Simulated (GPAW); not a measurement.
The system is TiSe.

```xyz
2
Lattice="3.2036 0.0000 0.0000 0.0000 3.2036 0.0000 0.0000 0.0000 3.2036" Properties=species:S:1:pos:R:3 pbc="T T T"
Ti    0.0000    0.0000    0.0000
Se    1.6018    1.6018    1.6018
```

The cell was built by a generator and needn't be a form met in nature.

* Program: GPAW 26.7.0
* Task: relaxation of cell and atoms
* Functional: PBE
* Dispersion: D3(op)
* Potentials or basis: GPAW PAW data sets (gpaw-data 1.2.1)
* Cutoff: 600 eV
* Basis: pw
* k mesh: 8 × 8 × 8
* Occupations: fermi-dirac, width 0.05 eV
* Spin: no spin polarisation

At the start: pressure -3.1 GPa; volume 16.44 Å³/atom.

Where does the relaxation end?

Over 3 steps the energy falls by 3.0 meV/atom and the volume is 15.98 Å³/atom (-2.8 %); space group Pm-3m (No. 221, to 0.05 Å).

Step by step:
```csv
step,energy change (eV),largest force (eV/Å),pressure (GPa),volume (Å³)
1,0.0000,0.0000,-3.11,32.88
2,-0.0030,0.0000,-2.38,32.65
3,-0.0059,0.0000,0.08,31.96
```

Final structure:
```
Ti Se
1.0
     3.17349    0.00000    0.00000
     0.00000    3.17349    0.00000
     0.00000    0.00000    3.17349
Ti Se
1 1
Direct
  0.00000 0.00000 0.00000
  0.50000 0.50000 0.50000
```

Caveat: the real-space grid changes only in steps as the cell moves; pairwise dispersion overbinds metals, which lowers pressure and volume.

The GPAW run behind this (2 atoms in its input) took 27 s of wall time on one thread of Arm Neoverse V2. The host was shared with other jobs.
